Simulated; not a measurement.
The calculation used DFT PBE, scalar-relativistic, plane waves, PAW. All cells share a 420 eV cutoff and Γ-centred k meshes spaced at most about 0.3 Å⁻¹ (about 0.25 or finer for metals, 2π included). No spin polarisation in the final relaxations.

Temperature and zero-point effects are left out. All come from trial cells, and lower structures may exist.

Task: Which of these relaxed structures of LaGe₂ is the lowest in energy?
A. Space group Fd-3m (No. 227), cubic, a = 8.174 Å. La has 12 Ge at 3.39 Å and 4 La at 3.54 Å; around Ge lie 6 Ge at 2.89 Å and 6 La at 3.39 Å.
B. Space group I4/mmm (No. 139), tetragonal, a = 5.799 Å, c = 5.128 Å. Around La lie 8 Ge at 3.17 Å; around Ge lie 2 Ge at 2.56 Å and 4 La at 3.17 Å.
C. Space group P6/mmm (No. 191), hexagonal, a = 4.465 Å, c = 4.240 Å. Around La lie 12 Ge at 3.34 Å; Ge is surrounded by 3 Ge at 2.58 Å and 6 La at 3.34 Å.
D. Space group Fm-3m (No. 225), cubic, a = 7.031 Å. La is surrounded by 8 Ge at 3.04 Å; Ge has 4 La at 3.04 Å and 6 Ge at 3.52 Å.

Result: C. It has the AlB2 type, space group P6/mmm (No. 191); the next, A, with the cubic Laves (C15) type, space group Fd-3m (No. 227), lies 183 meV/atom higher. Counting Ge atoms around La (those within 1.25 times the shortest such distance or 1.15 times the sum of covalent radii), the lowest and the next both have La 12. The lowest holds Ge–Ge nets (shortest 2.58 Å); in the next the shortest Ge–Ge distance is 2.89 Å, near bonding range too.

Cells relaxed within their symmetry can be saddle points. Some candidate types were left out of the draw beforehand, so a known form may be missing.

Run times: 4 of the runs behind this (PBE cell relaxation; inputs of 3 to 6 atoms) took 25 s to 2.8 min of wall time each, on one thread of Intel Xeon Platinum 8259CL (Skylake/Cascade Lake). Launch command: `dft run input.yaml --threads 1 --pin off --max-ram 2560MiB --backend cpu --events-out ev --progress --plain --runs-dir out`. The hosts were shared, and the program was a development build.
